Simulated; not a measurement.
Below is a relaxed structure of Si₂Sn₃. The cell was found from a structure generator's guess, not taken from experiment.

Theory: DFT PBE, scalar-relativistic, plane waves, PAW. Cutoff 420 eV, Γ-centred mesh, Gaussian smearing, no spin polarisation.

```
Si Sn
1.0
    -1.67791    1.67791   10.17172
     1.67791   -1.67791   10.17172
     1.67791    1.67791  -10.17172
Si Sn
2 3
Direct
  0.27175 0.27175 0.00000
  0.72825 0.72825 0.00000
  0.87762 0.87762 0.00000
  0.12238 0.12238 0.00000
  0.50000 0.50000 0.00000
```

Energies over the elements count from the elements' standard structures at the same level, with no fitted energy shifts. The references include grey tin.

Q: Find its symmetry and describe it.

A: I4/mmm (No. 139). Conventional cell: a = 3.356 Å, c = 20.343 Å. Si is surrounded by 4 Si at 2.53 Å and 5 Sn at 3.04–3.20 Å; around Sn on a site of symmetry 4mm lie 5 Si at 3.04–3.20 Å and 8 Sn at 3.36–3.44 Å; around Sn on a site of symmetry 4/mmm lie 12 Sn at 3.36–3.44 Å.

Q: What is its formation energy per atom?

A: +0.26 eV/atom. The separate elements lie lower, so it is unstable against them.

Q: Is it a metal?

A: Yes, bands cross the Fermi level on the 12×12×12 mesh.

The last run used a 12×12×12 mesh for its 5-atom cell and Gaussian smearing of 0.10 eV. Symmetry constrained the relaxation, so the result can be a saddle point. Another cell of Si2Sn3 relaxed alike, in P6_3/mmc, lies 55 meV/atom lower, so this cell isn't the stable form at this level.

Wall time of the runs, where recorded: PBE single point (5 atoms), 5.1 s; PBE cell relaxation (3 runs, 5 to 10 atoms), 50 s to 5.9 min each. They ran on one thread of AMD EPYC 9R45 (Zen 5). Launch command: `dft run input.yaml --threads 1 --pin off --max-ram 2560MiB --backend cpu --events-out ev --progress --plain --runs-dir out`. This isn't a like-for-like benchmark. The hosts were shared, so the times are rough. The program was a development build.
